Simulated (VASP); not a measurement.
# A VASP 6.6.1 single-point calculation on MgSe

INCAR

```
ISIF = 2
NSW = 0
LWAVE = .FALSE.
PREC = Accurate
LREAL = .FALSE.
ISMEAR = -1
ENCUT = 800
SIGMA = 0.02
NELM = 120
LCHARG = .FALSE.
LASPH = .TRUE.
EDIFF = 1E-7
NBANDS = 11
IBRION = -1
METAGGA = SCAN
```

KPOINTS

```
KPOINTS created by Atomic Simulation Environment
0
Gamma
3 3 3
0 0 0
```

POSCAR

```
Mg Se
 1.0000000000000000
     0.0000000000000000    3.0032769011000000    3.0032769011000000
     3.0032769011000000    0.0000000000000000    3.0032769011000000
     3.0032769011000000    3.0032769011000000    0.0000000000000000
 Mg  Se
   1   1
Cartesian
  0.0000000000000000  0.0000000000000000  0.0000000000000000
  1.5016384505499998  1.5016384505499998  1.5016384505499998
```

The recommended PBE PAW datasets give the neutral cell 8 valence electrons.

Command

```
mpirun -np 1 vasp_std
```

**Question.** Predict the outcome of this run.

**Answer.** It converged. Results: gap between bands v and c on the k mesh 3.12 eV; least direct gap on the k mesh 3.12 eV; pressure -1.4 GPa. Band v is the last that the valence electrons fill when counted band by band, and c is the next.

OSZICAR

```
N       E                     dE             d eps       ncg     rms          rms(c)
DAV:   1     0.116400912896E+02    0.11640E+02   -0.40157E+03    88   0.809E+02
DAV:   2    -0.268861819988E+02   -0.38526E+02   -0.37482E+02   105   0.111E+02
DAV:   3    -0.293629733107E+02   -0.24768E+01   -0.24725E+01   112   0.304E+01
DAV:   4    -0.293813557572E+02   -0.18382E-01   -0.18381E-01    91   0.302E+00
DAV:   5    -0.293815492582E+02   -0.19350E-03   -0.19350E-03   103   0.307E-01    0.314E+00
DAV:   6    -0.277674928590E+02    0.16141E+01   -0.10264E+00    91   0.565E+00    0.216E+00
DAV:   7    -0.278081643929E+02   -0.40672E-01   -0.36164E-01    97   0.425E+00    0.118E+00
DAV:   8    -0.278263275667E+02   -0.18163E-01   -0.27970E-02    94   0.215E+00    0.170E-01
DAV:   9    -0.278260176240E+02    0.30994E-03   -0.19696E-03   103   0.197E-01    0.839E-02
DAV:  10    -0.278261808426E+02   -0.16322E-03   -0.51218E-04   100   0.321E-01    0.694E-02
DAV:  11    -0.278261473259E+02    0.33517E-04   -0.14347E-05   100   0.353E-02    0.759E-03
DAV:  12    -0.278261477818E+02   -0.45591E-06   -0.59350E-07   106   0.855E-03    0.546E-03
DAV:  13    -0.278261452309E+02    0.25509E-05   -0.51682E-07   100   0.920E-03    0.755E-04
DAV:  14    -0.278261454601E+02   -0.22915E-06   -0.82811E-09    62   0.106E-03    0.444E-04
DAV:  15    -0.278261456819E+02   -0.22183E-06   -0.23396E-09    62   0.676E-04    0.733E-05
DAV:  16    -0.278261457081E+02   -0.26237E-07   -0.11082E-10    62   0.101E-04
   1 F= -.27826146E+02 E0= -.27826146E+02  d E =-.159662E-11
```

On sound settings PBE gives a gap of 2.51 eV on its mesh and a pressure of -0.3 GPa for the intended cell.

Time and hardware: the VASP run behind this (2 atoms in its input) needed 27 s of wall time on one MPI rank of Intel Xeon Platinum 8488C. The host was shared with other jobs, which can slow a run.
